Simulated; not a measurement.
Crystal: CO, rock salt type, 2 atoms in the cell.

All numbers below come from r²SCAN, all-electron LAPW, point nucleus in a development build.

k-mesh 15×15×15 Γ-centred; Fermi–Dirac smearing of 0.1 eV; no spin polarisation.

```
V (Å³/atom)   a (Å)  E − E(min) (meV/atom)  P (GPa)
      7.222  3.8659                  22.57    14.75
      7.458  3.9075                   6.34     7.52
      7.693  3.9482                   0.00     1.26
      7.929  3.9881                   2.23    -4.16
      8.164  4.0272                  11.86    -8.84
```

(1) Fit a third-order Birch–Murnaghan equation of state to the energies.

Answers

(1) V₀ = 7.745 Å³/atom (a₀ = 3.957 Å), B₀ = 185 GPa, B₀′ = 3.76.

This cubic structure is a model: it isn't the usual form of the substance at ambient conditions, and such phases are metastable or hypothetical.
